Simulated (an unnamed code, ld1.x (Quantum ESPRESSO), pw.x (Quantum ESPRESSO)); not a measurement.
beryllium: does the TM potential hold in the solid?

beryllium, norm-conserving Troullier–Martins (Kleinman–Bylander form), made with ld1.x (Quantum ESPRESSO) 7.5 (PBE, scalar-relativistic). Core [He], reference 2s2 2p0. Waves: 2p (bound, empty): rc 4.20 bohr; 3d channel at 0.35 Ry: rc 4.60 bohr; 2s (bound): rc 2.20 bohr. Local part: the s channel. Core correction: Bessel-smoothed model core inside 1.85 bohr.

Atomic tests: cutoffs needed: 8 Ry and 21 Ry (the cutoffs (Ry, on a coarse ladder) from which the occupation-weighted sum of valence levels, in a spherical-Bessel basis at the reference potential, stays within 10 and 1 mRy of its value at 400 Ry); ghost test: no extra level below or beside the all-electron valence levels (p, d, s, f tested) (spherical-Bessel basis up to 400 Ry, 20 bohr box); largest excitation error: -207 meV (all-electron minus pseudo) for 2s0 2p1, out of 5 test configurations.

Crystal test: bcc Be in pw.x 7.5, no spin, 18³ k-points, Fermi–Dirac smearing 0.01 Ry, cutoffs 50/200 Ry. The reference is all-electron LAPW (unnamed code) with the same functional, mesh and smearing; V0 and B0 come from Birch–Murnaghan fits to the pressures at five volumes. Errors are pseudo minus all-electron; Δ is the rms difference of the E(V) curves that follow from these fits, minima aligned, over ±6 % about the mean V0. Mesh and smearing are coarse, so the numbers serve the comparison and aren't converged zero-temperature values; the lattice is a test structure that the element need not adopt.

| V (Å³/atom) | P all-electron (GPa) | P pseudo (GPa) |
| --- | --- | --- |
| 7.430 | 6.89 | -60.91 |
| 7.625 | 3.27 | -59.31 |
| 7.821 | 0.04 | -57.76 |
| 8.017 | -2.85 | -56.25 |
| 8.212 | -5.43 | -54.80 |

All-electron: a0 = 2.501 Å (V0 = 7.82 Å³/atom), B0 = 122.0 GPa.

Pseudopotential: mean pressure error (GPa): -58.19. The pressure does not cross zero within the volumes sampled, so no fit is given. The largest radius (4.60 bohr) exceeds half the bond length (2.05 bohr), so the spheres overlap, which is one possible source of error among others. This is a poor potential for the solid. The pseudo pressure rises with volume over the whole range, a mechanical instability.

Q: At the middle volume, how do free energy and pressure move when the wave cutoff is lowered (ecutrho kept at four times it)?

A:

| cutoff (Ry) | shift of F (meV/atom) | shift of P (GPa) |
| --- | --- | --- |
| 22 | +4.6 | -0.20 |
| 30 | +0.5 | -0.04 |
| 40 | +0.2 | +0.01 |

Input at the middle volume:

```
&control
  calculation='scf', prefix='x', pseudo_dir='./', outdir='./tmp', tstress=.true., disk_io='none'
/
&system
  ibrav=0, nat=1, ntyp=1, ecutwfc=50, ecutrho=200, nbnd=8,
  occupations='smearing', smearing='fd', degauss=0.01
/
&electrons
  conv_thr=1e-09, mixing_beta=0.4, electron_maxstep=70
/
ATOMIC_SPECIES
Be 1.0 Be.UPF
CELL_PARAMETERS angstrom
  -1.25045317 1.25045317 1.25045317
  1.25045317 -1.25045317 1.25045317
  1.25045317 1.25045317 -1.25045317
ATOMIC_POSITIONS crystal
Be 0.0000 0.0000 0.0000
K_POINTS automatic
18 18 18 0 0 0
```

```bash
pw.x < Be.scf.in > Be.scf.out
```

Lines of the output:

```
Message from routine setup:
     using ibrav=0 with symmetry is DISCOURAGED, use correct ibrav instead
     lattice parameter (alat)  =       4.0929  a.u.
     unit-cell volume          =      52.7787 (a.u.)^3
     number of electrons       =         2.00
     number of Kohn-Sham states=            8
     kinetic-energy cutoff     =      50.0000  Ry
     charge density cutoff     =     200.0000  Ry
     scf convergence threshold =      1.0E-09
     Exchange-correlation= PBE
     number of k points=   195  Fermi-Dirac smearing, width (Ry)=  0.0100
     iteration #  1     ecut=    50.00 Ry     beta= 0.40
     total energy              =      -2.35948237 Ry
     estimated scf accuracy    <       0.00435091 Ry
     iteration #  2     ecut=    50.00 Ry     beta= 0.40
     total energy              =      -2.35954409 Ry
     estimated scf accuracy    <       0.00154315 Ry
     iteration #  3     ecut=    50.00 Ry     beta= 0.40
     total energy              =      -2.35954864 Ry
     estimated scf accuracy    <       0.00000023 Ry
     iteration #  4     ecut=    50.00 Ry     beta= 0.40
     total energy              =      -2.35954879 Ry
     estimated scf accuracy    <       0.00000028 Ry
     iteration #  5     ecut=    50.00 Ry     beta= 0.40
     the Fermi energy is     8.2128 ev
!    total energy              =      -2.35954879 Ry
     estimated scf accuracy    <          6.1E-10 Ry
     smearing contrib. (-TS)   =      -0.00052312 Ry
     The total energy is F=E-TS. E is the sum of the following terms:
     one-electron contribution =       1.93839164 Ry
     hartree contribution      =       0.00761766 Ry
     xc contribution           =      -1.22487257 Ry
     ewald contribution        =      -3.08016240 Ry
     convergence has been achieved in   5 iterations
          total   stress  (Ry/bohr**3)                   (kbar)     P=     -577.59
     Message from routine punch:
     Nothing written, as per user request (disk_io='none')
```

The run at the middle volume (195 k-points, 5 iterations) took about 2 s on one core of a shared host (AMD EPYC 9R45, 192 threads, 1484 GiB, load 16).
